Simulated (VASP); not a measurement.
# ZrH (F-43m) in VASP: a series of runs

The runs below take ZrH through density of states, with PBE.

Everything below comes from runs of VASP 6.6.1. Logs are shortened: lines on timing, memory, paths and dates and some standing lists are left out, and cuts for length are marked.

## Step 1: The structure

Symmetry: F-43m, No. 216, cubic system. Conventional cell: a = 4.756 Å, b = 4.756 Å, c = 4.756 Å, α = 90.00°, β = 90.00°, γ = 90.00°. Around Zr (site symmetry -43m) lie 4 H at 2.06 Å. Around H (site symmetry -43m) lie 4 Zr at 2.06 Å.

The cell was built by a generator and needn't be a form met in nature.

## Step 2: Density of states, PBE

POSCAR reads:

```
ZrH                                     
1.0
    0.0000000000      2.3780195217      2.3780195217
    2.3780195217      0.0000000000      2.3780195217
    2.3780195217      2.3780195217      0.0000000000
  Zr              H             
     1     1
Direct
     0.2500000000000000    0.2500000000000000    0.2500000000000000
     0.5000000000000000    0.5000000000000000    0.5000000000000000
```

INCAR.step1 reads:

```
SYSTEM = ZrH
PREC     = Accurate       ! precision mode
ENCUT    = 520            ! plane-wave cutoff, eV
EDIFF    = 1E-6           ! SCF threshold, eV
ISMEAR   = 0              ! smearing method
SIGMA    = 0.1            ! smearing width, eV
LREAL    = .FALSE.        ! projectors in reciprocal space
LASPH    = .TRUE.         ! aspherical terms in the spheres
NELM     = 80             ! most SCF steps
ALGO     = Normal         ! electronic algorithm
ISIF     = 2              ! what is computed and relaxed
LWAVE    = .FALSE.        ! write WAVECAR
LCHARG   = .TRUE.         ! write CHGCAR
LMAXMIX  = 4              ! l up to which the mixer works
GGA      = PE             ! functional
```

KPOINTS.step1 reads:

```
Automatic mesh
0
G
  16 16 16
  0 0 0
```

INCAR.step2 reads:

```
SYSTEM = ZrH
PREC     = Accurate       ! precision mode
ENCUT    = 520            ! plane-wave cutoff, eV
EDIFF    = 1E-6           ! SCF threshold, eV
ISMEAR   = -5             ! smearing method
SIGMA    = 0.1            ! smearing width, eV
LREAL    = .FALSE.        ! projectors in reciprocal space
LASPH    = .TRUE.         ! aspherical terms in the spheres
NELM     = 80             ! most SCF steps
ALGO     = Normal         ! electronic algorithm
ISIF     = 2              ! what is computed and relaxed
LWAVE    = .FALSE.        ! write WAVECAR
LCHARG   = .FALSE.        ! write CHGCAR
LMAXMIX  = 4              ! l up to which the mixer works
GGA      = PE             ! functional
LORBIT   = 10             ! projections on sites
NEDOS    = 2001           ! points of the DOS
ICHARG   = 11             ! starting density
```

KPOINTS.step2 reads:

```
Automatic mesh
0
G
  24 24 24
  0 0 0
```

Potentials or basis: VASP PAW PBE potentials, release 64 (Zr_sv, H).

Command:

```sh
$ cat potpaw_PBE.64/Zr_sv/POTCAR potpaw_PBE.64/H/POTCAR > POTCAR
$ cp INCAR.step1 INCAR
$ cp KPOINTS.step1 KPOINTS
$ mpirun -np 1 vasp_std > vasp.out
$ cp INCAR.step2 INCAR
$ cp KPOINTS.step2 KPOINTS
$ mpirun -np 1 vasp_std > vasp.out
```

OUTCAR:

```text
SYSTEM = ZrH
   PREC = Accurate
   ENCUT = 520
   EDIFF = 1E-6
   ISMEAR = -5
   LREAL = .FALSE.
   LASPH = .TRUE.
   NELM = 80
   ISIF = 2
   GGA = PE
   LORBIT = 10
   ICHARG = 11

 ion  position               nearest neighbor table
   1  0.250  0.250  0.250-   2 2.06   2 2.06   2 2.06   2 2.06
   2  0.500  0.500  0.500-   1 2.06   1 2.06   1 2.06   1 2.06

  LATTYP: Found a face centered cubic cell.
 ALAT       =     4.7560390434

  Lattice vectors:

 A1 = (   0.0000000000,   2.3780195217,   2.3780195217)
 A2 = (   2.3780195217,   0.0000000000,   2.3780195217)
 A3 = (   2.3780195217,   2.3780195217,   0.0000000000)

Analysis of symmetry for initial positions (statically):
=====================================================================
 Subroutine PRICEL returns:
 Original cell was already a primitive cell.

 Routine SETGRP: Setting up the symmetry group for a
 face centered cubic supercell.

 Subroutine GETGRP returns: Found 24 space group operations
 (whereof 24 operations were pure point group operations)
 out of a pool of 48 trial point group operations.

The static configuration has the point symmetry T_d .

Analysis of symmetry for dynamics (positions and initial velocities):
=====================================================================
 Subroutine PRICEL returns:
 Original cell was already a primitive cell.

 Routine SETGRP: Setting up the symmetry group for a
 face centered cubic supercell.

 Subroutine GETGRP returns: Found 24 space group operations
 (whereof 24 operations were pure point group operations)
 out of a pool of 48 trial point group operations.

The dynamic configuration has the point symmetry T_d .

 Subroutine INISYM returns: Found 24 space group operations
 (whereof 24 operations are pure point group operations),
 and found     1 'primitive' translations

----------------------------------------------------------------------------------------

                                     Primitive cell

  volume of cell :      26.8953

  direct lattice vectors                    reciprocal lattice vectors
     0.000000000  2.378019522  2.378019522    -0.210258997  0.210258997  0.210258997
     2.378019522  0.000000000  2.378019522     0.210258997 -0.210258997  0.210258997
     2.378019522  2.378019522  0.000000000     0.210258997  0.210258997 -0.210258997

  length of vectors
     3.363027459  3.363027459  3.363027459     0.364179266  0.364179266  0.364179266

  position of ions in fractional coordinates (direct lattice)
     0.250000000  0.250000000  0.250000000
     0.500000000  0.500000000  0.500000000

  ion indices of the primitive-cell ions
   primitive index   ion index
                 1           1
                 2           2

----------------------------------------------------------------------------------------

 KPOINTS: Automatic mesh

Automatic generation of k-mesh.
 Grid dimensions read from file:
 generate k-points for:   24   24   24

 Generating k-lattice:

  Cartesian coordinates                     Fractional coordinates (reciprocal lattice)
    -0.008760792  0.008760792  0.008760792     0.041666667  0.000000000  0.000000000
     0.008760792 -0.008760792  0.008760792     0.000000000  0.041666667  0.000000000
     0.008760792  0.008760792 -0.008760792     0.000000000  0.000000000  0.041666667

  Length of vectors
     0.015174136  0.015174136  0.015174136

  Shift w.r.t. Gamma in fractional coordinates (k-lattice)
     0.000000000  0.000000000  0.000000000

 TETIRR: Found   1864 inequivalent tetrahedra from    82944

 Subroutine IBZKPT returns following result:
 ===========================================

 Found    413 irreducible k-points:

 Following reciprocal coordinates:
            Coordinates               Weight
  0.000000  0.000000  0.000000      1.000000
  0.041667  0.000000  0.000000      8.000000
  0.083333  0.000000  0.000000      8.000000
  0.125000  0.000000  0.000000      8.000000
  0.166667  0.000000  0.000000      8.000000
  0.208333  0.000000  0.000000      8.000000
[... 16 lines left out ...]
  0.416667  0.041667  0.000000     24.000000
  0.458333  0.041667  0.000000     24.000000
 [... further k-points ...]
   k-points           NKPTS =    413   k-points in BZ     NKDIM =    413   number of bands    NBANDS=     10
   number of dos      NEDOS =   2001   number of ions     NIONS =      2
   total plane-waves  NPLWV =  21952
   dimension x,y,z NGX =    28 NGY =   28 NGZ =   28
   dimension x,y,z NGXF=    56 NGYF=   56 NGZF=   56
   ions per type =               1   1
   NGX,Y,Z   is equivalent  to a cutoff of  13.84, 13.84, 13.84 a.u.
   NGXF,Y,Z  is equivalent  to a cutoff of  27.68, 27.68, 27.68 a.u.
 SYSTEM =  ZrH
   PREC   = accura    normal or accurate (medium, high low for compatibility)
   ISTART =      0    job   : 0-new  1-cont  2-samecut
   ICHARG =     11    charge: 1-file 2-atom 10-const
   ISPIN  =      1    spin polarized calculation?
   LNONCOLLINEAR =      F non collinear calculations
   LSORBIT =      F    spin-orbit coupling
   LASPH  =      T    aspherical Exc in radial PAW
   ENCUT  =  520.0 eV  38.22 Ry    6.18 a.u.   6.25  6.25  6.25*2*pi/ulx,y,z
   NELM   =     80;   NELMIN=  2; NELMDL=  0     # of ELM steps
   EDIFF  = 0.1E-05   stopping-criterion for ELM
   LREAL  =      F    real-space projection
[... 7 lines left out ...]
   TEBEG  =    0.0;   TEEND  =   0.0 temperature during run
   PSTRESS=    0.0 pullay stress
   NELECT =      13.0000    total number of electrons
   NUPDOWN=      -1.0000    fix difference up-down
   EMIN   =  10.00;   EMAX   =-10.00  energy-range for DOS
   EFERMI =   0.00;   METHOD = LEGACY
   ISMEAR =    -5;   SIGMA  =   0.10  broadening in eV -4-tet -1-fermi 0-gaus
   EFERMI_NEDOS =   21; number of points for ismear=-14 and -15
   IALGO  =     38    algorithm
   IMIX   =      4    mixing-type and parameters
     AMIX     =   0.40;   BMIX     =  1.00
     AMIX_MAG =   1.60;   BMIX_MAG =  1.00
  volume/ion in A,a.u.               =      13.45        90.75
  Fermi-wavevector in a.u.,A,eV,Ry     =   1.284785  2.427892 22.458771  1.650673
  Thomas-Fermi vector in A             =   2.416958
   LORBIT       =     10    0 simple, 1 ext, 2 COOP (PROOUT), +10 PAW based schemes
   GGA     = PE    functional components
   LHFCALC =     F    Hartree Fock is set to
   AEXX    =    0.0000 exact exchange contribution
   IVDW    =     0    specifies the selected vdW correction
   LEPSILON=     F    determine dielectric tensor
   LRPA    =     F    only Hartree local field effects (RPA)
 non-spin polarized calculation
 Fermi weights with tetrahedron method with Bloechl corrections
  energy-cutoff  :      520.00
  volume of cell :       26.90
 maximum number of plane-waves:       745
 NGX is ok and might be reduce to    28

 number of electron      13.0000000 magnetization

 Free energy of the ion-electron system (eV)
  ---------------------------------------------------
  ext. energy  EPLUGINS =         0.00000000
  ---------------------------------------------------
  free energy    TOTEN  =       -12.56965927 eV

  energy without entropy =      -12.56965927  energy(sigma->0) =      -12.56965927

 E-fermi :   7.7420     XC(G=0): -10.8893

 val. band max:        7.7447651398   @ k =   0.5000   0.1667   0.0417
 cond. band min:       7.7425519329   @ k =  -0.2083   0.2500   0.0417
 fundamental gap:     -0.0022132069
 Fermi energy:         7.7420450307

 k-point     1 :       0.0000    0.0000    0.0000
  band No.  band energies     occupation
      1     -41.1407      2.00000
      2     -18.8313      2.00000
      3     -18.8313      2.00000
      4     -18.8313      2.00000
      5      -0.1145      2.00000
      6       8.3240      0.00000
      7       8.3240      0.00000
      8       8.3240      0.00000
      9      10.6530      0.00000
     10      10.6534      0.00000

 k-point     2 :       0.0417    0.0000    0.0000
  band No.  band energies     occupation
      1     -41.1393      2.00000
      2     -18.8431      2.00000
      3     -18.8327      2.00000
      4     -18.8327      2.00000
      5      -0.0757      2.00000
      6       8.1967      0.00000
      7       8.3473      0.00000
      8       8.3473      0.00000
      9      10.6307      0.00000
     10      10.6308      0.00000

 k-point     3 :       0.0833    0.0000    0.0000
  band No.  band energies     occupation
      1     -41.1353      2.00000
      2     -18.8778      2.00000
      3     -18.8370      2.00000
      4     -18.8370      2.00000
      5       0.0376      2.00000
      6       7.8882      0.19290
      7       8.4128      0.00000
      8       8.4128      0.00000
      9      10.5720      0.00000
     10      10.5720      0.00000

 k-point     4 :       0.1250    0.0000    0.0000
  band No.  band energies     occupation
      1     -41.1288      2.00000
      2     -18.9326      2.00000
      3     -18.8437      2.00000
      4     -18.8437      2.00000
      5       0.2166      2.00000
      6       7.5200      2.05231
      7       8.5069      0.00000
      8       8.5069      0.00000
      9      10.5013      0.00000
     10      10.5013      0.00000
[... 222 lines left out ...]
 k-point    22 :       0.3750    0.0417    0.0000
  band No.  band energies     occupation
      1     -41.0731      2.00000
      2     -19.3763      2.00000
      3     -18.9083      2.00000
      4     -18.9025      2.00000
      5       1.5301      2.00000
      6       6.8052      2.00000
      7       8.4239      0.00000
      8       8.5300      0.00000
      9      11.2308      0.00000
     10      11.5777      0.00000

 k-point    23 :       0.4167    0.0417    0.0000
  band No.  band energies     occupation
      1     -41.0660      2.00000
      2     -19.4313      2.00000
      3     -18.9142      2.00000
      4     -18.9115      2.00000
      5       1.6355      2.00000
      6       6.9993      2.00000
      7       8.3390      0.00000
      8       8.4527      0.00000
      9      11.5880      0.00000
     10      11.8453      0.00000

 k-point    24 :       0.4583    0.0417    0.0000
  band No.  band energies     occupation
      1     -41.0610      2.00000
      2     -19.4687      2.00000
      3     -18.9185      2.00000
      4     -18.9175      2.00000
      5       1.6954      2.00000
      6       7.1866      2.00000
      7       8.2806      0.00000
      8       8.3947      0.00000
      9      11.8913      0.00000
     10      12.0259      0.00000

 [... further k-points ...]

------------------------ aborting loop because EDIFF is reached ----------------------------------------

  FORCE on cell =-STRESS in cart. coord.  units (eV):
  Direction    XX          YY          ZZ          XY          YZ          ZX
  --------------------------------------------------------------------------------------
  -------------------------------------------------------------------------------------
  Total       -0.0047441     -0.0047441     -0.0047441     -0.0000000     -0.0000000     -0.0000000
  in kB       -0.2826126     -0.2826126     -0.2826126     -0.0000000     -0.0000000     -0.0000000
  external PRESSURE =      -0.2826126 kB  Pullay stress =       0.0000000 kB

 VOLUME and BASIS-vectors are now :
 -----------------------------------------------------------------------------
  energy-cutoff  :      520.00
  volume of cell :       26.90
      direct lattice vectors                 reciprocal lattice vectors
     0.000000000  2.378019522  2.378019522    -0.210258997  0.210258997  0.210258997
     2.378019522  0.000000000  2.378019522     0.210258997 -0.210258997  0.210258997
     2.378019522  2.378019522  0.000000000     0.210258997  0.210258997 -0.210258997

 POSITION                                       TOTAL-FORCE (eV/Angst)
 -----------------------------------------------------------------------------------
      1.18901      1.18901      1.18901         0.000000      0.000000      0.000000
      2.37802      2.37802      2.37802        -0.000000     -0.000000     -0.000000
 -----------------------------------------------------------------------------------
    total drift:                               -0.000000     -0.000000     -0.000000

  FREE ENERGIE OF THE ION-ELECTRON SYSTEM (eV)
  ---------------------------------------------------
  free  energy   TOTEN  =       -12.5696592664 eV

  energy  without entropy=      -12.5696592664  energy(sigma->0) =      -12.56965927

 total charge

# of ion       s       p       d       tot
------------------------------------------
    1        2.182   5.997   1.532   9.710
    2        0.579   0.016   0.000   0.595
--------------------------------------------------
tot          2.761   6.013   1.532  10.306
```

It took 59 s on 1 thread of Intel Xeon 6975P-C (Granite Rapids), shared host; peak memory 0.24 GiB.

Results:

```yaml
Valence_electrons_inside_the_program's_atomic_spheres: Zr 9.71; H 0.59
```

States per cell in windows of 1 eV (zero at the Fermi level; states under -8 eV left out):
| from (eV) | total | Zr1_d | H2_s | Zr1_p | Zr1_s | H2_p | H2_d |
| --- | --- | --- | --- | --- | --- | --- | --- |
| -8.0 | 0.10 | 0.00 | 0.02 | 0.00 | 0.02 | 0.00 | 0.00 |
| -7.0 | 0.50 | 0.04 | 0.12 | 0.02 | 0.05 | 0.00 | 0.00 |
| -6.0 | 1.43 | 0.26 | 0.41 | 0.06 | 0.04 | 0.00 | 0.00 |
| -5.0 | 0.00 | 0.00 | 0.00 | 0.00 | 0.00 | 0.00 | 0.00 |
| -4.0 | 0.00 | 0.00 | 0.00 | 0.00 | 0.00 | 0.00 | 0.00 |
| -3.0 | 0.24 | 0.10 | 0.00 | 0.00 | 0.01 | 0.00 | 0.00 |
| -2.0 | 1.28 | 0.49 | 0.02 | 0.04 | 0.04 | 0.01 | 0.00 |
| -1.0 | 1.49 | 0.65 | 0.02 | 0.06 | 0.03 | 0.01 | 0.00 |
| 0.0 | 1.23 | 0.76 | 0.01 | 0.02 | 0.00 | 0.01 | 0.00 |
| 1.0 | 1.02 | 0.71 | 0.00 | 0.01 | 0.00 | 0.01 | 0.00 |
| 2.0 | 1.26 | 0.90 | 0.00 | 0.01 | 0.01 | 0.01 | 0.00 |
| 3.0 | 1.32 | 1.05 | 0.00 | 0.01 | 0.00 | 0.01 | 0.00 |
| 4.0 | 1.33 | 1.12 | 0.00 | 0.01 | 0.01 | 0.01 | 0.00 |
| 5.0 | 0.75 | 0.48 | 0.01 | 0.03 | 0.04 | 0.01 | 0.00 |
| 6.0 | 0.08 | 0.05 | 0.00 | 0.00 | 0.00 | 0.00 | 0.00 |
| 7.0 | 0.00 | 0.00 | 0.00 | 0.00 | 0.00 | 0.00 | 0.00 |

Caveat: tetrahedron occupations give inexact forces and stress in metals.

## Step 3: Density of states, PBE

This run uses another cell than the first one, of 12.11 Å³/atom, 0.900 times its volume.

POSCAR reads:

```
ZrH                                     
1.0
   -1.5539274701      1.5539274701      2.5070095750
    1.5539274701     -1.5539274701      2.5070095750
    1.5539274701      1.5539274701     -2.5070095750
  Zr              H             
     1     1
Direct
     0.0000000000000000    0.0000000000000000    0.0000000000000000
     0.5000000000000000    0.5000000000000000    0.0000000000000000
```

INCAR.step1 is that of step 2.

KPOINTS.step1 reads:

```
Automatic mesh
0
G
  19 19 19
  0 0 0
```

INCAR.step2 is that of step 2.

KPOINTS.step2 reads:

```
Automatic mesh
0
G
  29 29 29
  0 0 0
```

Potentials or basis: VASP PAW PBE potentials, release 64 (Zr_sv, H).

Command:

```sh
$ cat potpaw_PBE.64/Zr_sv/POTCAR potpaw_PBE.64/H/POTCAR > POTCAR
$ cp INCAR.step1 INCAR
$ cp KPOINTS.step1 KPOINTS
$ mpirun -np 1 vasp_std > vasp.out
$ cp INCAR.step2 INCAR
$ cp KPOINTS.step2 KPOINTS
$ mpirun -np 1 vasp_std > vasp.out
```

Run time: 4 min. Hardware: 1 thread of Intel Xeon 6975P-C (Granite Rapids), shared host; peak memory 0.62 GiB.

Results (log left out):

| Quantity | Value |
| --- | --- |
| Valence electrons inside the program's atomic spheres | Zr 9.87; H 0.54 |

Levels at points of the mesh, in eV from the Fermi level:
```tsv
k point	band 3	band 4	band 5	band 6	band 7	band 8	band 9	band 10
(0.00, 0.00, 0.00)	-26.28	-26.28	-8.50	-0.06	1.40	1.40	1.56	3.90
```

States per cell in windows of 0.5 eV (zero at the Fermi level; states under -8 eV left out):
| from (eV) | total | Zr1_d | H2_s | Zr1_p | Zr1_s | H2_p | H2_d |
| --- | --- | --- | --- | --- | --- | --- | --- |
| -8.0 | 0.06 | 0.00 | 0.01 | 0.00 | 0.01 | 0.00 | 0.00 |
| -7.5 | 0.10 | 0.00 | 0.02 | 0.00 | 0.01 | 0.00 | 0.00 |
| -7.0 | 0.32 | 0.04 | 0.07 | 0.01 | 0.02 | 0.00 | 0.00 |
| -6.5 | 0.56 | 0.08 | 0.14 | 0.02 | 0.03 | 0.00 | 0.00 |
| -6.0 | 0.55 | 0.07 | 0.14 | 0.03 | 0.02 | 0.00 | 0.00 |
| -5.5 | 0.29 | 0.03 | 0.08 | 0.02 | 0.01 | 0.00 | 0.00 |
| -5.0 | 0.10 | 0.01 | 0.03 | 0.01 | 0.00 | 0.00 | 0.00 |
| -4.5 | 0.00 | 0.00 | 0.00 | 0.00 | 0.00 | 0.00 | 0.00 |
| -4.0 | 0.00 | 0.00 | 0.00 | 0.00 | 0.00 | 0.00 | 0.00 |
| -3.5 | 0.02 | 0.01 | 0.00 | 0.00 | 0.00 | 0.00 | 0.00 |
| -3.0 | 0.11 | 0.04 | 0.00 | 0.00 | 0.01 | 0.00 | 0.00 |
| -2.5 | 0.26 | 0.11 | 0.00 | 0.00 | 0.02 | 0.00 | 0.00 |
| -2.0 | 0.79 | 0.38 | 0.01 | 0.02 | 0.03 | 0.00 | 0.00 |
| -1.5 | 0.51 | 0.26 | 0.00 | 0.01 | 0.01 | 0.00 | 0.00 |
| -1.0 | 0.49 | 0.25 | 0.00 | 0.02 | 0.01 | 0.00 | 0.00 |
| -0.5 | 0.80 | 0.43 | 0.00 | 0.03 | 0.01 | 0.00 | 0.00 |
| 0.0 | 0.69 | 0.37 | 0.00 | 0.02 | 0.01 | 0.00 | 0.00 |
| 0.5 | 0.33 | 0.18 | 0.00 | 0.01 | 0.01 | 0.00 | 0.00 |
| 1.0 | 0.60 | 0.39 | 0.00 | 0.01 | 0.00 | 0.01 | 0.00 |
| 1.5 | 0.79 | 0.53 | 0.00 | 0.01 | 0.01 | 0.01 | 0.00 |
| 2.0 | 0.56 | 0.38 | 0.00 | 0.01 | 0.00 | 0.00 | 0.00 |
| 2.5 | 0.44 | 0.31 | 0.00 | 0.01 | 0.00 | 0.00 | 0.00 |
| 3.0 | 0.45 | 0.34 | 0.00 | 0.01 | 0.00 | 0.00 | 0.00 |
| 3.5 | 0.58 | 0.45 | 0.01 | 0.01 | 0.00 | 0.00 | 0.00 |
| 4.0 | 0.79 | 0.64 | 0.01 | 0.01 | 0.01 | 0.00 | 0.00 |
| 4.5 | 0.77 | 0.63 | 0.01 | 0.01 | 0.01 | 0.00 | 0.00 |
| 5.0 | 0.59 | 0.42 | 0.02 | 0.01 | 0.02 | 0.00 | 0.00 |
| 5.5 | 0.28 | 0.17 | 0.02 | 0.01 | 0.01 | 0.00 | 0.00 |
| 6.0 | 0.14 | 0.08 | 0.01 | 0.01 | 0.01 | 0.00 | 0.00 |
| 6.5 | 0.03 | 0.01 | 0.00 | 0.00 | 0.00 | 0.00 | 0.00 |
| 7.0 | 0.01 | 0.00 | 0.00 | 0.00 | 0.00 | 0.00 | 0.00 |
| 7.5 | 0.00 | 0.00 | 0.00 | 0.00 | 0.00 | 0.00 | 0.00 |

Caveat: tetrahedron occupations give inexact forces and stress in metals.
